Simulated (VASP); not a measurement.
A run of VASP 6.6.1 is set up as follows.

The input INCAR:

```
  ALGO = Fast
  EDIFF = 1E-7
  ENCUT = 520
  GGA = PE
  ISIF = 2
  ISMEAR = 0
  KPAR = 8
  LASPH = True
  LCHARG = True
  LREAL = False
  LVHAR = True
  LWAVE = False
  NELM = 60
  PREC = Accurate
  SIGMA = 0.05
```

The input KPOINTS:

```
k-points
0
Gamma
  7 5 2
```

The input POSCAR:

```
AlGaN2                                  
1.0
    3.1377822191      0.0000000000      0.0000000000
    0.0000000000      4.4374941700      0.0000000000
    0.0000000000      0.0000000000     12.7130323940
  Al              N               Ga            
     4     8     4
Direct
     0.0000000000000000    0.0008266235871214    0.9962176209240751
     0.5000000000000000    0.5014002240134954    0.1182131270171871
     0.0000000000000000    0.0012695353322715    0.2395043261634497
     0.5000000000000000    0.5008007521040999    0.3615292843117137
     0.0000000000000000    0.2540422772486117    0.1175856626730630
     0.5000000000000000    0.7579976839607045    0.9980678250812637
     0.0000000000000000    0.2578327946806093    0.3596162849077379
     0.5000000000000000    0.7540758287807806    0.2401344998782970
     0.0000000000000000    0.2436640010418160    0.6150715139668493
     0.5000000000000000    0.7402674504213062    0.4848947483185020
     0.0000000000000000    0.2404502819781819    0.8729033603413304
     0.5000000000000000    0.7436836437024608    0.7427946890637868
     0.0000000000000000    0.0009412996543377    0.4864908303444077
     0.5000000000000000    0.5008476091571810    0.6145261684276589
     0.0000000000000000    0.0009834652830067    0.7433635456052073
     0.5000000000000000    0.5009165290540155    0.8712902727754811
```

Potentials or basis: VASP PAW PBE potentials, release 64 (Al, N, Ga_d).

Launch:

```bash
$ cat potpaw_PBE.64/Al/POTCAR potpaw_PBE.64/N/POTCAR potpaw_PBE.64/Ga_d/POTCAR > POTCAR
$ mpirun -np 8 vasp_std > vasp.out
```

Question: Estimate the band gap on the k mesh.

Answer: 2.34 eV, direct.

Question: Estimate the pressure.

Answer: 2.3 GPa.

Question: What does it give for the largest force?

Answer: 0.018 eV/Å.

Forces on the atoms (eV/Å):
```
Al   0.000  0.002  0.005
Al   0.000  0.005  0.006
Al   0.000  0.015 -0.008
Al   0.000 -0.003 -0.006
N    0.000  0.008  0.000
N    0.000 -0.007 -0.001
N    0.000  0.001  0.015
N    0.000  0.000  0.003
N    0.000 -0.014 -0.010
N    0.000  0.004  0.005
N    0.000 -0.002 -0.003
N    0.000 -0.008  0.001
Ga   0.000  0.000 -0.001
Ga   0.000  0.004 -0.007
Ga   0.000 -0.010 -0.003
Ga   0.000  0.006  0.003
```

Timing: the VASP run behind this (16 atoms in its input) took 96 s on 8 MPI ranks of AMD EPYC 7R13 (Zen 3). The host was shared with other jobs, which can slow a run.
